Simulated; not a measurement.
**LaSi2Ni2 (element-swapped structure): how the settings move a relaxation**

Question: which choices in the input matter for LaSi2Ni2 (element-swapped structure)?

Method: reference: DFT r2SCAN, plane waves, PAW, scalar-relativistic, no spin polarisation.

1 further run of the same task is left out (it didn't finish).

## Step 1: The structure to begin with

The structure is tetragonal, space group I4/mmm (No. 139). Conventional cell: a = 4.091 Å, b = 4.091 Å, c = 9.896 Å, α = 90.00°, β = 90.00°, γ = 90.00°. Around Ni (site symmetry -4m2) lie 4 Si at 2.47 Å. Around La (site symmetry 4/mmm) lie 8 Si at 3.09 Å and 8 Ni at 3.21 Å. Si (site symmetry 4mm) is surrounded by 1 Si at 2.18 Å and 4 Ni at 2.47 Å and 4 La at 3.09 Å.

As a file:

```cif
data_structure
_symmetry_space_group_name_H-M 'I4/mmm'
_symmetry_Int_Tables_number 139
_cell_length_a 4.0906
_cell_length_b 4.0906
_cell_length_c 9.8963
_cell_angle_alpha 90.000
_cell_angle_beta 90.000
_cell_angle_gamma 90.000
_cell_volume 165.60
loop_
_atom_site_label
_atom_site_type_symbol
_atom_site_symmetry_multiplicity
_atom_site_Wyckoff_symbol
_atom_site_fract_x
_atom_site_fract_y
_atom_site_fract_z
_atom_site_occupancy
Ni1 Ni 4 d 0.50000 0.00000 0.75000 1
La1 La 2 a 0.00000 0.00000 0.00000 1
Si1 Si 4 e 0.50000 0.50000 0.89000 1
```

## Step 2: Baseline

Contents of input.yaml:

```yaml
crystal:
  lattice:
    - [0.0, 4.090645, 0.0]
    - [4.090645, 0.0, 0.0]
    - [2.045323, 2.045323, -4.948144]
  atoms:
    - { symbol: Ni, position: [0.75, 0.25, 0.5] }
    - { symbol: Ni, position: [0.25, 0.75, 0.5] }
    - { symbol: La, position: [0.0, 0.0, 0.0] }
    - { symbol: Si, position: [0.39, 0.39, 0.22] }
    - { symbol: Si, position: [0.61, 0.61, 0.78] }
  symmetry: { tolerance: 0.0003 }
kpoints:
  mp_grid: { grid: [5, 5, 5], shift: [0, 0, 0] }
magnetization:
  spin_polarized: false
scf:
  occupations: { method: fermi_dirac }
hamiltonian:
  pseudopotentials: { kind: paw }
  xc: r2scan
basis:
  ecutwfc: 500
output:
  forces: true
  stress: true
  eigenvalues: true
  write_density: true
  write_potential: true
  elf: true
  volumetric_format: npy
relax:
  max_steps: 40
  cell: {}
```

On the command line:

```sh
$ dft run input.yaml --threads 1 --pin off --max-ram 2560MiB --backend cpu --events-out ev --progress --plain --runs-dir out
```

The program printed, cut to the lines that bear on the results:

```text
Warning: RAYON_NUM_THREADS=1 ignored (pool sized by the plan → 1); use --threads N
[...]
Pseudopotentials: kind: paw
Pseudopotential: Ni, paw, valence charge 18, recommended cutoff 500 eV (meta_gga), Ni.paw
Pseudopotential: La, paw, valence charge 11, recommended cutoff 500 eV (meta_gga), La.paw
Pseudopotential: Si, paw, valence charge 4, recommended cutoff 500 eV (meta_gga), Si.paw
Functional definition: r2SCAN
[...]
Crystal: 5 atoms, lattice volume = 82.799 Å³
Basis set: ecut = 500 eV, 2131 PW (Γ), exchange–correlation on 120×120×180 points (64 copies of the dense FFT grid, shifted against one another)
Bands: 33, of which v1, the nominal top of the filled ones, is band 28 counted from 1 (27 counted from 0)
Symmetry: 16 space group operations
Space group: I4/mmm (ITA 139), of the structure as read, at distance tolerance 1.3e-3 Å
k-points: 18 of 125
[...]
SCF iter   1: F=—  HF=-19236.506622 eV  |F-HF|=—  |Δ(HF+E_count)|=         —  Δρ=4.09e-2  dr2=1.32e0  dr2_τ=1.02e-1  ethr=1.77e-3  ⟨swp⟩=5.7  Hψ=2485  notcnv=0
[...]
relax step   1: F+E_penalty+E_count = -19236.58617800 eV  Δ(F+E_penalty+E_count) = +0.000e0 eV  max|allowed force component| = 3.715e0 eV/Å  Δτ_max = 0.0000 Å  P = -1.796 GPa  Ω = 82.799 Å³  (10 SCF iters, dr2 threshold 1.00e-7 eV, accepted)
[...]
SCF converged after 7 iterations
Free energy (F): -19237.328477 eV
[...]
E sigma→0 (E₀):  -19237.270123 eV
Entropy (-TS):   -0.116707 eV (-23.341 meV/atom)
Fermi energy:    13.251295 eV
[...]
--- Forces (eV/Å), atoms counted from 1 ---
  atom   1  Ni    -0.00000000     0.00000000     0.00000000
  atom   2  Ni     0.00000000    -0.00000000     0.00000000
  atom   3  La     0.00000000     0.00000000     0.00000000
  atom   4  Si     0.00000000     0.00000000    -0.00045290
  atom   5  Si    -0.00000000    -0.00000000     0.00045290
[...]
--- Stress (GPa, compression-positive) ---
       -0.005768       0.000000      -0.000000
        0.000000      -0.005768      -0.000000
       -0.000000      -0.000000       0.008369
  P = ⅓ Tr σ = -0.0011 GPa (-0.011 kbar)
--- Band table (eV; the first three rows and the last of 18) ---
[...]
--- Relaxed structure (6 steps of the walk, 6 accepted, 1 SCFs on fresh bases) ---
  F+E_penalty+E_count = -19237.32847695 eV   max|allowed force component| = 4.529e-4 eV/Å   (the final SCF, on the basis selected at the relaxed cell)
  cell:  # Å, volume = 81.4676 Å³
    - [-5.230569808130767e-15, 4.097934736267078, 2.07044031680696e-7]
    - [4.097934736267078, -5.230569808065238e-15, 2.07044031679399e-7]
    - [2.048967613238793, 2.048967613238793, -4.851264206437554]
  atoms:
    - { symbol: Ni, position: [0.7500000000000002, 0.25, 0.5] }
    - { symbol: Ni, position: [0.25, 0.7500000000000002, 0.5] }
    - { symbol: La, position: [-2.8046452373900245e-19, -2.8046452373900283e-19, 5.609290193581401e-19] }
    - { symbol: Si, position: [0.3646200282196562, 0.3646200282196562, 0.270759943560688] }
    - { symbol: Si, position: [0.635379971780344, 0.635379971780344, 0.7292400564393123] }
```

Run time: 89 s. Hardware: 1 thread of Intel Xeon Platinum 8259CL at 2.50GHz (Skylake/Cascade Lake), shared host; peak memory 0.73 GiB.

## Step 3: Variant: mixing.algorithm broyden, mixing.beta 0.7

input.yaml: that of step 2 with these lines changed.

```diff
@@ -18,2 +18,3 @@
   occupations: { method: fermi_dirac }
+  mixing: { algorithm: broyden, beta: 0.7 }
 hamiltonian:
@@ -27,6 +28,2 @@
   eigenvalues: true
-  write_density: true
-  write_potential: true
-  elf: true
-  volumetric_format: npy
 relax:
```

On the command line:

```sh
$ dft run input.yaml --threads 1 --pin off --max-ram 2560MiB --backend cpu --events-out ev --progress --plain --runs-dir out
```

The program printed, cut to the lines that bear on the results:

```text
Warning: RAYON_NUM_THREADS=1 ignored (pool sized by the plan → 1); use --threads N
[...]
[... 5 set-up lines as earlier in the session ...]
[...]
Crystal: 5 atoms, lattice volume = 82.799 Å³
Basis set: ecut = 500 eV, 2131 PW (Γ), exchange–correlation on 120×120×180 points (64 copies of the dense FFT grid, shifted against one another)
Bands: 33, of which v1, the nominal top of the filled ones, is band 28 counted from 1 (27 counted from 0)
[... 2 set-up lines as earlier in the session ...]
k-points: 18 of 125
[...]
        0.000000      -0.007573      -0.000000
       -0.000000      -0.000000       0.008751
  P = ⅓ Tr σ = -0.0021 GPa (-0.021 kbar)
--- Band table (eV; the first three rows and the last of 18) ---
[...]
--- Relaxed structure (6 steps of the walk, 6 accepted, 1 SCFs on fresh bases) ---
  F+E_penalty+E_count = -19237.32847919 eV   max|allowed force component| = 4.652e-4 eV/Å   (the final SCF, on the basis selected at the relaxed cell)
  cell:  # Å, volume = 81.4681 Å³
    - [-5.230617898318116e-15, 4.097971528165981, 2.0704589055438932e-7]
    - [4.097971528165981, -5.230617898252595e-15, 2.0704589055309244e-7]
    - [2.0489860091853855, 2.0489860091853855, -4.851207618956289]
  atoms:
    - { symbol: Ni, position: [0.75, 0.24999999999999994, 0.5] }
    - { symbol: Ni, position: [0.24999999999999994, 0.75, 0.5] }
    - { symbol: La, position: [2.804645641815541e-19, 2.804645237390017e-19, -5.609290193581383e-19] }
    - { symbol: Si, position: [0.36462039148475905, 0.36462039148475905, 0.2707592170304821] }
    - { symbol: Si, position: [0.6353796085152413, 0.6353796085152413, 0.729240782969518] }
```

It took 76 s on 1 thread of Intel Xeon Platinum 8259CL at 2.50GHz (Skylake/Cascade Lake), shared host; peak memory 0.73 GiB.

Same state: the changed mixing leaves the energy within 0.5 meV/atom.

## Step 4: Variant: dispersion d3bjatm

input.yaml: that of step 2 with these lines changed.

```diff
@@ -21,2 +21,3 @@
   xc: r2scan
+  dispersion: d3bjatm
 basis:
```

On the command line:

```sh
$ dft run input.yaml --threads 1 --pin off --max-ram 2560MiB --backend cpu --events-out ev --progress --plain --runs-dir out
```

The program printed, cut to the lines that bear on the results:

```text
Warning: RAYON_NUM_THREADS=1 ignored (pool sized by the plan → 1); use --threads N
[...]
[... 5 set-up lines as earlier in the session ...]
[...]
Crystal: 5 atoms, lattice volume = 82.799 Å³
Basis set: ecut = 500 eV, 2131 PW (Γ), exchange–correlation on 120×120×180 points (64 copies of the dense FFT grid, shifted against one another)
Bands: 33, of which v1, the nominal top of the filled ones, is band 28 counted from 1 (27 counted from 0)
[... 2 set-up lines as earlier in the session ...]
k-points: 18 of 125
[...]
       -0.000000      -0.000000      -0.005317
  P = ⅓ Tr σ = -0.0081 GPa (-0.081 kbar)
--- Band table (eV; the first three rows and the last of 18) ---
[...]
--- Relaxed structure (6 steps of the walk, 6 accepted, 1 SCFs on fresh bases) ---
  F+E_penalty+E_count = -19238.20514076 eV   max|allowed force component| = 3.639e-4 eV/Å   (the final SCF, on the basis selected at the relaxed cell)
  cell:  # Å, volume = 80.5477 Å³
    - [-5.2138935315106065e-15, 4.085176377019657, 2.0639942841142853e-7]
    - [4.085176377019657, -5.2138935314084174e-15, 2.063994284094059e-7]
    - [2.0425884323634076, 2.0425884323634076, -4.826490342640168]
  atoms:
    - { symbol: Ni, position: [0.7500000000000002, 0.24999999999999992, 0.49999999999999994] }
    - { symbol: Ni, position: [0.24999999999999992, 0.7500000000000002, 0.49999999999999994] }
    - { symbol: La, position: [2.8046454396027915e-19, 2.804644832964513e-19, -5.609290193581407e-19] }
    - { symbol: Si, position: [0.3653840839670872, 0.3653840839670872, 0.2692318320658252] }
    - { symbol: Si, position: [0.6346159160329128, 0.6346159160329128, 0.7307681679341748] }
```

It took 83 s on 1 thread of Intel Xeon Platinum 8259CL at 2.50GHz (Skylake/Cascade Lake), shared host; peak memory 0.74 GiB.

The energy moves by -175.3 meV/atom, nearly all of it the dispersion term itself (-176.1 meV/atom); that offset belongs to the model and is no gain or loss of stability; the final volume goes from 81.47 to 80.55 Å³.

## Step 5: Changing settings: occupations.method cold, occupations.width 0.01, dispersion d3bj

input.yaml: that of step 2 with these lines changed.

```diff
@@ -17,3 +17,3 @@
 scf:
-  occupations: { method: fermi_dirac }
+  occupations: { method: cold, width: 0.01 }
 hamiltonian:
@@ -21,2 +21,3 @@
   xc: r2scan
+  dispersion: d3bj
 basis:
@@ -27,6 +28,2 @@
   eigenvalues: true
-  write_density: true
-  write_potential: true
-  elf: true
-  volumetric_format: npy
 relax:
```

On the command line:

```sh
$ dft run input.yaml --threads 1 --pin off --max-ram 2560MiB --backend cpu --events-out ev --progress --plain --runs-dir out
```

The program printed, cut to the lines that bear on the results:

```text
Warning: the engine holds no damping parameters fitted to this dispersion correction and functional, so the run takes those fitted to r2scan beside the three-body term, which d3bj leaves out (hamiltonian.dispersion, under Limitations)
Warning: RAYON_NUM_THREADS=1 ignored (pool sized by the plan → 1); use --threads N
[...]
[... 5 set-up lines as earlier in the session ...]
[...]
Crystal: 5 atoms, lattice volume = 82.799 Å³
Basis set: ecut = 500 eV, 2131 PW (Γ), exchange–correlation on 120×120×180 points (64 copies of the dense FFT grid, shifted against one another)
Bands: 33, of which v1, the nominal top of the filled ones, is band 28 counted from 1 (27 counted from 0)
[... 1 set-up line as earlier in the session ...]
[...]
  atom   5  Si     0.00000000     0.00000000    -0.00226726
[...]
--- Stress (GPa, compression-positive) ---
       -0.009153       0.000000      -0.000000
        0.000000      -0.009153      -0.000000
       -0.000000      -0.000000      -0.006659
  P = ⅓ Tr σ = -0.0083 GPa (-0.083 kbar)
--- Band table (eV; the first three rows and the last of 18) ---
[...]
--- Relaxed structure (6 steps of the walk, 6 accepted, 1 SCFs on fresh bases) ---
  F+E_penalty+E_count = -19238.33214842 eV   max|allowed force component| = 2.267e-3 eV/Å   (the final SCF, on the basis selected at the relaxed cell)
  cell:  # Å, volume = 80.0756 Å³
    - [-5.20857387977616e-15, 4.081106521997584, 2.0619380308008355e-7]
    - [4.081106521997584, -5.2085738796538575e-15, 2.0619380307766284e-7]
    - [2.0405535039069993, 2.0405535039069993, -4.807778992980416]
  atoms:
    - { symbol: Ni, position: [0.75, 0.24999999999999975, 0.5] }
    - { symbol: Ni, position: [0.24999999999999975, 0.75, 0.5] }
    - { symbol: La, position: [7.975277061689283e-34, -4.044255095786039e-26, -1.689217962882562e-33] }
    - { symbol: Si, position: [0.3656232086407266, 0.3656232086407266, 0.26875358271854694] }
    - { symbol: Si, position: [0.6343767913592734, 0.6343767913592734, 0.7312464172814529] }
```

Run time: 82 s. Hardware: 1 thread of Intel Xeon Platinum 8259CL at 2.50GHz (Skylake/Cascade Lake), shared host; peak memory 0.73 GiB.

The energy moves by -212.4 meV/atom, nearly all of it the dispersion term itself (-213.5 meV/atom); that offset belongs to the model and is no gain or loss of stability; the final volume goes from 81.47 to 80.08 Å³. The damping parameters are borrowed, as the log notes.

## Step 6: All runs together

```csv
run,ending,energy change,pressure (GPa),gap (eV),force (eV/Å),cycles,time
reference,converged,0,0.0,0.00,0.00,58,89 s
"1: mixing.algorithm broyden, mixing.beta 0.7",converged,0.0 meV/atom,0.0,0.00,0.00,62,76 s
2: dispersion d3bjatm,converged,-175.3 meV/atom (offset of the dispersion model),0.0,0.00,0.00,57,83 s
"3: occupations.method cold, occupations.width 0.01, dispersion d3bj",converged,-212.4 meV/atom (σ→0) (offset of the dispersion model),0.0,0.00,0.00,54,82 s
```

Times don't compare one to one where runs were asked for different outputs or read a saved state (see the inputs); cycles may leave out searches for a lower state.

**Reading.** «mixing.algorithm broyden, mixing.beta 0.7» leaves the energy as it was. The reference has no spin polarisation; with Ni present, a magnetic state may lie lower.

Caveats on the reference run: its mesh is coarse for a cell with so small a gap or none.
